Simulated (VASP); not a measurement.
# Er: interstitial Li from one void to a neighbouring one, part 3 of 5

Aim: the barrier for one hop in Er: interstitial Li from one void to a neighbouring one. The start is a cell from a database of measured crystal structures.

VASP 6.6.1, plane waves and PAW; the level of theory is named at each step.

Still holding for the runs below: The data set Er_3 holds the 4f electrons frozen in the core, so no f bands or f moments appear.

So far. Step 2 (Relax the host): The run ended after 5 ionic steps, 0.002 eV below its first step, once forces and stress met EDIFFG = -0.02. Step 3 (Relax the start): The run ended after 10 ionic steps, 1.352 eV below its first step, once the forces on the free atoms met EDIFFG = -0.05.

## Step 4: Relax the end

Level of this step: PBE, 4f electrons in the core; plane waves and PAW (Er_3, Li) (VASP).

The end state is relaxed in the same way, so that both ends share their errors.

Input file INCAR:

```
SYSTEM = LiEr24
PREC = Normal
ENCUT = 280
EDIFF = 1E-05
NELM = 120
ISMEAR = 1
SIGMA = 0.15
LREAL = Auto
ALGO = Fast
GGA = PE
NBANDS = 126
LASPH = .TRUE.
LORBIT = 11
LWAVE = .FALSE.
LCHARG = .FALSE.
KPAR = 3
IBRION = 2
NSW = 60
ISIF = 2
EDIFFG = -0.05
POTIM = 0.4
MAXMIX = 40
ISYM = 0
```

Input file POSCAR:

```
LiEr24
1.0
   -5.3741798618      3.1027841899      5.5426169445
    5.3741798618     -3.1027841899      5.5426169445
    5.3741798616      9.3083525697    -16.6278508335
Er Li
24 1
Direct
    0.5378805676      0.7076040545      0.1669438736
    0.0416286425      0.2087066879      0.1658458831
    0.0342542679      0.7040894293      0.3308854427
    0.5427023610      0.2107403809      0.3352509995
    0.5439478069      0.7098935241      0.5007170464
    0.0423222077      0.2110212594      0.5012285487
    0.0410082371      0.7052511438      0.6681271241
    0.5392014057      0.2054278901      0.6665908435
    0.5411236699      0.7097687711      0.8325934640
    0.0460223286      0.2112601412      0.8342947966
    0.0361121580      0.7052588145     -0.0010549181
    0.5400656715      0.2118055925      0.0014519614
    0.4592538681      0.2932982917      0.1664924289
    0.9570884009      0.7904942751      0.1667203895
    0.9562026710      0.2925126575      0.3321041768
    0.4489698292      0.7890136248      0.3322942016
    0.4647391130      0.2956884060      0.5046797533
    0.9587146969      0.7876080862      0.4997854820
    0.9581712206      0.2906531502      0.6656348975
    0.4589104237      0.7906647119      0.6667373797
    0.4555878487      0.2870789864      0.8320320869
    0.9527394094      0.7879019877      0.8315283338
    0.9580646751      0.2955502729      0.0012698161
    0.4565646243      0.7920039115     -0.0002022721
    0.2488185960      0.2495501380      0.0008506482
```

Input file KPOINTS:

```
Automatic mesh
0
Gamma
3 3 3
0 0 0
```

The projector-augmented-wave data sets are Er_3 and Li (PBE family, release 64).

On the command line:

```console
$ mpirun -np 3 vasp_std
```

Log:

```text
[... set-up lines as in an earlier step ...]
 entering main loop
       N       E                     dE             d eps       ncg     rms          rms(c)
DAV:   1     0.146709224115E+04    0.14671E+04   -0.70064E+04  6292   0.134E+03
DAV:   2     0.931460414800E+02   -0.13739E+04   -0.13492E+04  6108   0.107E+03
DAV:   3    -0.719817389662E+02   -0.16513E+03   -0.15710E+03  6716   0.240E+02
DAV:   4    -0.988681863764E+02   -0.26886E+02   -0.23705E+02  5672   0.975E+01
[...]
RMM:  65    -0.106673770936E+03   -0.64104E-04   -0.77872E-04  3206   0.453E-02    0.533E-01
RMM:  66    -0.106673573046E+03    0.19789E-03   -0.13331E-03  3737   0.972E-02    0.378E-01
RMM:  67    -0.106673669781E+03   -0.96735E-04   -0.11113E-03  4300   0.968E-02    0.363E-01
WARNING in EDDRMM: call to ZHEGV failed, returncode =   6  3     73
RMM:  68    -0.106673744916E+03   -0.75135E-04   -0.73710E-04  4976   0.942E-02    0.363E-01
RMM:  69    -0.106673784340E+03   -0.39424E-04   -0.52257E-04  3320   0.313E-02    0.366E-01
RMM:  70    -0.106673826232E+03   -0.41891E-04   -0.50565E-04  3138   0.357E-02    0.360E-01
RMM:  71    -0.106673871643E+03   -0.45411E-04   -0.38399E-04  2808   0.686E-02    0.362E-01
[...]
RMM:  85    -0.106674056012E+03    0.28673E-04   -0.64327E-05  2657   0.482E-02    0.322E-01
RMM:  86    -0.106674037362E+03    0.18650E-04   -0.10876E-04  3752   0.868E-02    0.311E-01
RMM:  87    -0.106674028228E+03    0.91336E-05   -0.22610E-05  2804   0.461E-02
   1 F= -.10667403E+03 E0= -.10667855E+03  d E =-.106674E+03
[... from here on, the cycles between the ionic steps are left out ...]
   2 F= -.10728706E+03 E0= -.10729222E+03  d E =-.613031E+00
   3 F= -.10779080E+03 E0= -.10778972E+03  d E =-.111677E+01
   4 F= -.10783984E+03 E0= -.10783877E+03  d E =-.490440E-01
   5 F= -.10789298E+03 E0= -.10789219E+03  d E =-.102182E+00
   6 F= -.10789882E+03 E0= -.10789807E+03  d E =-.108017E+00
   7 F= -.10791703E+03 E0= -.10791678E+03  d E =-.182092E-01
   8 F= -.10792576E+03 E0= -.10792610E+03  d E =-.269419E-01
   9 F= -.10792601E+03 E0= -.10792644E+03  d E =-.271893E-01
  10 F= -.10792592E+03 E0= -.10792631E+03  d E =-.271079E-01
  11 F= -.10792600E+03 E0= -.10792641E+03  d E =-.271794E-01
  12 F= -.10792824E+03 E0= -.10792868E+03  d E =-.224387E-02
[...]
hard stop encountered!  aborting job ...
[...]
|     The electronic self-consistency was not achieved in the given           |
[...]
soft stop encountered!  aborting job ...
  13 F= -.10792763E+03 E0= -.10792810E+03  d E =0.141406E-02
 deleting file STOPCAR
```

Run time: 57 min. Hardware: 3 MPI ranks of Intel Xeon 6975P-C (Granite Rapids), shared host; peak memory 1.8 GiB.

Step by step:

```
step  energy less that of the first step (eV)  largest force (eV/Å)
   1                                   0.0000                1.9301
   2                                  -0.6130                1.2576
   3                                  -1.1168                0.3998
   4                                  -1.1658                0.2844
   5                                  -1.2190                0.1318
   6                                  -1.2248                0.1973
   7                                  -1.2430                0.0934
   8                                  -1.2517                0.0529
   9                                  -1.2520                0.0587
  10                                  -1.2519                0.0537
  11                                  -1.2520                0.0540
  12                                  -1.2542                0.0546
```

The atoms that moved most (Å):

```
atom      dx      dy      dz  length
Er13  -0.013   0.266  -0.120   0.292
Er22  -0.235  -0.094  -0.080   0.265
Er10   0.025  -0.255   0.058   0.263
 Er1   0.212   0.107   0.107   0.261
Er12  -0.211   0.105   0.034   0.238
Er23   0.186  -0.121  -0.036   0.224
Er17  -0.046  -0.081  -0.011   0.094
Er15   0.033   0.085   0.019   0.093
```

The relaxed structure:

```xyz
25
Lattice="-5.3742 3.1028 5.5426 5.3742 -3.1028 5.5426 5.3742 9.3084 -16.6278" Properties=species:S:1:pos:R:3 pbc="T T T"
Er    2.0214    1.1346    4.2343
Er    1.7671    1.0290   -1.3786
Er    5.3782    0.9840   -1.4035
Er    0.0420    4.2010   -1.4414
Er    3.5778    4.0933   -1.3755
Er    3.6234    4.1627   -6.9188
Er    7.2092    4.1639   -6.9444
Er    1.7526    7.1740   -6.9801
Er    5.3642    7.2661   -6.9241
Er    5.3966    6.9984  -12.3881
Er    3.5621   -2.0556    4.1570
Er   -1.9676    1.1369    4.1772
Er   -0.0098    2.3311    1.2830
Er    0.0280    2.0336    6.9128
Er   -1.7490    5.2353    1.4182
Er    3.5481    2.0418    1.3846
Er    1.7574    5.1416   -4.1877
Er    1.7997    5.2195    1.3563
Er   -0.0353    8.2082   -4.1253
Er    5.3774    5.2226   -4.1541
Er    3.6216    8.2696   -9.7097
Er    3.3480    8.1576   -4.2589
Er   -3.3680    1.9467    6.8909
Er    1.8290   -1.0540    6.9236
Li    0.0051   -0.0030    2.7160
```

The stop cut the electronic loop of the last step short, so that step is set aside; the step before it may be unsound too where the loop had begun to diverge.

The run met its time limit with a largest force of 0.05 eV/Å at its last finished step, short of the threshold. The session accepts it under a looser, picked bar, without proof that a minimum is near.

(Continued in part 4 of 5.)

[Lines on the potential files, build, host, timing and source positions are cut from VASP's logs without a mark.]

[Logs are printed without paths, hosts, clocks, repeated set-up lines and the standing remarks that a program may print on its own settings, such as how far it seeks lower states.]

[Hosts, paths, dates, database ids (printed as entryN), source tags and the programs' standing remarks are cut or masked in the printed files.]

[Runs that stopped without an error message from VASP are left out.]
